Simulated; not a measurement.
SrTa3: from a trial structure to a relaxed crystal

All numbers below come from DFT PBE, scalar-relativistic, plane waves, PAW. Cutoff 420 eV, Γ-centred k mesh, Gaussian smearing, no spin polarisation in the final step.

The start puts SrTa3 on the BiF3 (D0_3) structure type (Fm-3m, No. 225), with Sr in place of Bi, Ta in place of F, at a guessed volume.

```yaml
crystal:
  lattice:
    - [0.00000, 3.61379, 3.61379]
    - [3.61379, 0.00000, 3.61379]
    - [3.61379, 3.61379, 0.00000]
  atoms:
    - { symbol: Sr, position: [0.00000, 0.00000, 0.00000] }
    - { symbol: Ta, position: [0.50000, 0.50000, 0.50000] }
    - { symbol: Ta, position: [0.25000, 0.25000, 0.25000] }
    - { symbol: Ta, position: [0.75000, 0.75000, 0.75000] }
```

Steps on the 4×4×4 mesh (4 atoms). 5 of 5 steps are shown, and the free energy counts from the last. Trial steps that were taken back and renewals of the plane-wave basis can be among the rows.

| step | ΔF (meV/atom) | V (Å³/atom) | P (GPa) |
| --- | --- | --- | --- |
| 1 | 71.3 | 23.60 | -9.22 |
| 2 | 16.7 | 20.31 | 5.73 |
| 3 | 0.1 | 21.46 | -0.73 |
| 4 | -0.3 | 21.32 | -0.05 |
| 5 | 0.0 | 21.32 | -0.07 |

A final relaxation ran on a 12×12×12 mesh. The relaxed crystal, Fm-3m (No. 225):

```
Sr Ta
1.0
     0.00000    3.49368    3.49368
     3.49368    0.00000    3.49368
     3.49368    3.49368    0.00000
Sr Ta
1 3
Direct
  0.00000 0.00000 0.00000
  0.50000 0.50000 0.50000
  0.25000 0.25000 0.25000
  0.75000 0.75000 0.75000
```

For SrTa3, the volume per atom is 21.32 Å³ and the density is 12.28 g/cm³. The energy over the elements is 1.01 eV/atom. The gap on the 12×12×12 mesh is 0 eV (a metal).

Energies over the elements count from the elements' standard structures at the same level, with no empirical corrections.

The final run used a 12×12×12 mesh on its 4-atom cell and 0.10 eV smearing. For metals, differences of a few meV/atom aren't resolved. Spin–orbit coupling is left out.

Symmetry constrained the relaxation, so the result can be a saddle point.

Cost: 3 runs of about 0.54 core-minutes in all, on Arm Neoverse V2 (shared hosts).